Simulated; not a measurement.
Theory: DFT PBE, scalar-relativistic, plane waves, PAW. All cells share a 420 eV cutoff and Γ-centred k meshes spaced at most about 0.3 Å⁻¹ (about 0.25 or finer for metals, 2π included). No spin polarisation.

These are static total energies at zero pressure.

Two relaxed structures of SrInH3:

1.

```
Sr In H
1.0
     4.66201    0.00000    0.00000
     0.00000    4.66201    0.00000
     0.00000    0.00000    4.66201
Sr In H
1 1 3
Direct
  0.50000 0.50000 0.50000
  0.00000 0.00000 0.00000
  0.50000 0.50000 0.00000
  0.50000 0.00000 0.50000
  0.00000 0.50000 0.50000
```

2.

```
Sr In H
1.0
     4.27243    0.00000    0.00000
     0.00000    4.27243    0.00000
     0.00000    0.00000    4.27243
Sr In H
1 1 3
Direct
  0.00000 0.00000 0.00000
  0.50000 0.50000 0.50000
  0.50000 0.50000 0.00000
  0.00000 0.50000 0.50000
  0.50000 0.00000 0.50000
```

Question: Which would you expect to be lower, and how large is the difference?

Answer: Cell 1 is lower, by 24 meV/atom. Cell 1 has the cubic perovskite type, space group Pm-3m (No. 221), 20.3 Å³/atom and a gap of 0.37 eV on its mesh; cell 2 has the cubic perovskite type, space group Pm-3m (No. 221), 15.6 Å³/atom and no gap. Counting H atoms around In and Sr (those within 1.25 times the shortest such distance or 1.15 times the sum of covalent radii; the shortest distance is added where it is long for a bond), cell 1 has Sr 6, In 12 from 3.3 Å and cell 2 has Sr 12, In 6. The lower one is the more open, so pressure narrows the difference. Even the lower one lies +0.06 eV/atom against the reference forms of the elements (uncorrected), a margin that errors in the energy of the gaseous reference can exceed. Both come from invented guesses. The lowest form computed isn't among them: it has space group P4mm (No. 99), 16.8 Å³/atom and lies 40 meV/atom below the best shown.

For metals, differences of a few meV/atom aren't resolved. Kohn–Sham gaps at this level usually fall short of measured ones. With hydrogen, zero-point motion can shift such differences by 10 meV/atom or more. Cells relaxed within their symmetry can be saddle points. Some structure types and database cells were kept out of the candidates from the start, so a known form may be missing.
